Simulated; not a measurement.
# k/tetragonal_perovskite: the band gap up the ladder of functionals

One table from this session's results is given with a row withheld; the runs are named, their logs left out.

Code: an electronic-structure code. PAW datasets, plane waves. No spin polarisation and no zero-point or thermal motion; the cell was built from a prototype and may be hypothetical.

## Starting point

The cell was relaxed beforehand with r2SCAN.

It is orthorhombic, Pmm2 (No. 25); conventional cell a = 3.929 Å, b = 7.847 Å, c = 4.208 Å, 12.97 Å³ an atom. Ba has 12 O at 2.76–3.03 Å; Ti has 5 O at 1.78–1.99 Å; O has 2 Ti at 1.98 Å and 1 Pb at 2.51 Å and 1 Ba at 2.76 Å; O has 2 Ti at 1.99 Å and 4 Ba at 2.80–2.96 Å; O has 1 Ti at 1.78 Å.

The structure in full:

```cif
data_structure
_symmetry_space_group_name_H-M 'P 1'
_symmetry_Int_Tables_number 1
_cell_length_a 3.9291
_cell_length_b 7.8466
_cell_length_c 4.2082
_cell_angle_alpha 90.000
_cell_angle_beta 90.000
_cell_angle_gamma 90.000
_cell_volume 129.74
loop_
_atom_site_label
_atom_site_type_symbol
_atom_site_fract_x
_atom_site_fract_y
_atom_site_fract_z
_atom_site_occupancy
Ba1 Ba 0.50000 0.00000 0.41128 1
Ti1 Ti 0.00000 0.74822 0.88856 1
O1 O 0.50000 0.74670 0.95560 1
O2 O 0.00000 0.00000 0.93881 1
O3 O 0.00000 0.74922 0.46598 1
Pb1 Pb 0.50000 0.50000 0.33674 1
Ti2 Ti 0.00000 0.25178 0.88856 1
O4 O 0.50000 0.25330 0.95560 1
O5 O 0.00000 0.50000 0.97288 1
O6 O 0.00000 0.25078 0.46598 1
```

Set-up of the first run:

Contents of input.yaml:

```yaml
crystal:
  lattice:
    - [3.9290549812, 0.0, 0.0]
    - [0.0, 7.8465807027, 0.0]
    - [0.0, 0.0, 4.2081943577]
  atoms:
    - { symbol: Ba, position: [0.5, 0.0, 0.4112833178] }
    - { symbol: Ti, position: [0.0, 0.7482230369, 0.8885630958] }
    - { symbol: O, position: [0.5, 0.7467017763, 0.9556046519] }
    - { symbol: O, position: [0.0, 0.0, 0.9388072091] }
    - { symbol: O, position: [0.0, 0.749219127, 0.4659793247] }
    - { symbol: Pb, position: [0.5, 0.5, 0.336742563] }
    - { symbol: Ti, position: [0.0, 0.2517769631, 0.8885630958] }
    - { symbol: O, position: [0.5, 0.2532982237, 0.9556046519] }
    - { symbol: O, position: [0.0, 0.5, 0.9728787852] }
    - { symbol: O, position: [0.0, 0.250780873, 0.4659793247] }
kpoints:
  mp_grid: { grid: [6, 4, 6] }
  band_path:
    path:
      - [[0.0, 0.0, 0.0], [0.5, -9.655663046463e-19, 5.176269120387e-18], [0.5, 0.5, 5.176269120387e-18], [-1.375844329001e-35, 0.5, -2.327472895773e-33], [0.0, 0.0, 0.0], [-1.590030768338e-36, 2.862334393376e-49, 0.5], [0.5, -9.655663046463e-19, 0.5], [0.5, 0.5, 0.5], [2.4362698579e-34, 0.5, 0.5], [-1.590030768338e-36, 2.862334393376e-49, 0.5]]
      - [[0.5, -9.655663046463e-19, 5.176269120387e-18], [0.5, -9.655663046463e-19, 0.5]]
      - [[-1.375844329001e-35, 0.5, -2.327472895773e-33], [2.4362698579e-34, 0.5, 0.5]]
      - [[0.5, 0.5, 5.176269120387e-18], [0.5, 0.5, 0.5]]
    npoints: 10
hamiltonian:
  xc: pbe
scf:
  occupations: { method: fermi_dirac, width: 0.02 }
  n_extra_bands: 6
output:
  forces: true
  stress: true
  eigenvalues: true
  write_density: true
  write_potential: true
  elf: true
  volumetric_format: npy
```

The run is started by

```sh
> dft run input.yaml --threads 2 --pin off --max-ram 29491MiB --backend cpu --events-out ev --progress --plain --runs-dir out
```

Steps of the session up to this table: Band structure with PBE; r2SCAN; HSE06; PBE+SOC at the same geometry; PBE0.

One of the session's tables, all rows but one given; the rest of the session is left out.

```
  level  gap (eV)
    PBE      2.12
 r2SCAN      2.45
  HSE06      3.38
PBE+SOC         ?
   PBE0      4.11
```

Q: Estimate the row for PBE+SOC from the others.

The run gave: gap (eV): 2.11. In the column «gap (eV)» it is the lowest.

Meshes: PBE 6×4×6, r2SCAN 6×4×6, HSE06 4×2×4, PBE+SOC 6×4×6, PBE0 4×2×4

In words: PBE+SOC gives the least gap, 2.11 eV, and PBE0 the largest, 4.11 eV. Against HSE06, PBE is short by 1.26 eV, at 63 % of it, and r2SCAN 72 %. PBE0 lies 0.73 eV above HSE06, which differs from it by screening the long-range exchange.

Limits of these values: Warnings in the runs' records: stress exchange threshold loose, stress scf threshold loose.

Time and hardware: 5 timed runs behind this (inputs of 10 atoms) needed 18 to 60 s of wall time each (median 35 s), on 2 threads of AMD EPYC 7R13 (Zen 3), plus one NVIDIA H100 GPU for 3 of the runs. Of these: PBE band structure, 29 s on 2 threads; r2SCAN single point, 35 s on 2 threads; PBE0 single point, 57 s on one NVIDIA H100 GPU, with 2 threads; HSE06 single point, 60 s on one NVIDIA H100 GPU, with 2 threads. The times give a sense of scale, and aren't a controlled comparison. The hosts were shared with other jobs. The program was a development build.
